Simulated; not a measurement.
All numbers below come from DFT PBE, scalar-relativistic, plane waves, PAW. Settings: cutoff 420 eV, Γ-centred meshes spaced at most about 0.3 Å⁻¹ (2π included), Gaussian smearing. No spin polarisation in the final relaxations.

All energies are static (0 K, no zero-point motion).

Compare these two cells of Zn3CdS4, each relaxed at this level.

A.

```xyz
8
Lattice="3.9214 0.0000 0.0000 0.0000 3.9214 0.0000 0.0000 0.0000 11.1960" Properties=species:S:1:pos:R:3 pbc="T T T"
Zn    0.0000    0.0000    8.2605
Zn    1.9607    1.9607    5.5980
Zn    0.0000    0.0000    2.9355
Cd    1.9607    1.9607    0.0000
S     1.9607    0.0000    6.9286
S     0.0000    1.9607    4.2674
S     1.9607    0.0000    1.6139
S     0.0000    1.9607    9.5821
```

B.

```xyz
8
Lattice="3.9175 0.0000 0.0000 0.0000 7.8764 0.0000 0.0000 0.0000 5.5736" Properties=species:S:1:pos:R:3 pbc="T T T"
Zn    1.9587    2.0442    2.7841
Zn    0.0000    3.9382    5.5679
Zn    1.9587    5.8322    2.7841
Cd    0.0000    0.0000    5.5628
S     1.9587    0.0000    1.5965
S     0.0000    2.0877    4.1135
S     1.9587    3.9382    1.3454
S     0.0000    5.7887    4.1135
```

Task: Which would you expect to be lower, and how large is the difference?

Result: They are level within the accuracy (under 1 meV/atom apart). A has Zn and Cd ordered on zinc blende sites, space group P-4m2 (No. 115), 21.5 Å³/atom and a gap of 1.63 eV on its mesh; B has Zn and Cd ordered on zinc blende sites, space group Pmm2 (No. 25), 21.5 Å³/atom and a gap of 1.64 eV. Counting S atoms around Cd and Zn (those within 1.25 times the shortest such distance or 1.15 times the sum of covalent radii, 1.27 where that leaves under three), A and B both have Zn 4, Cd 4. Both come from invented guesses.

Kohn–Sham gaps at this level usually fall short of measured ones. With atoms moved at random, Pmm2 came back. Other cells relaxed within their symmetry can be saddle points.

Cost: of two of the runs behind this (PBE cell relaxation; inputs of 8 atoms), the shorter took 2.2 min of wall time and the longer 4 min, on one thread of Arm Neoverse V1. Launch command: `dft run input.yaml --threads 1 --pin off --max-ram 2560MiB --backend cpu --events-out ev --progress --plain --runs-dir out`. The hosts were shared, and the program was a development build.
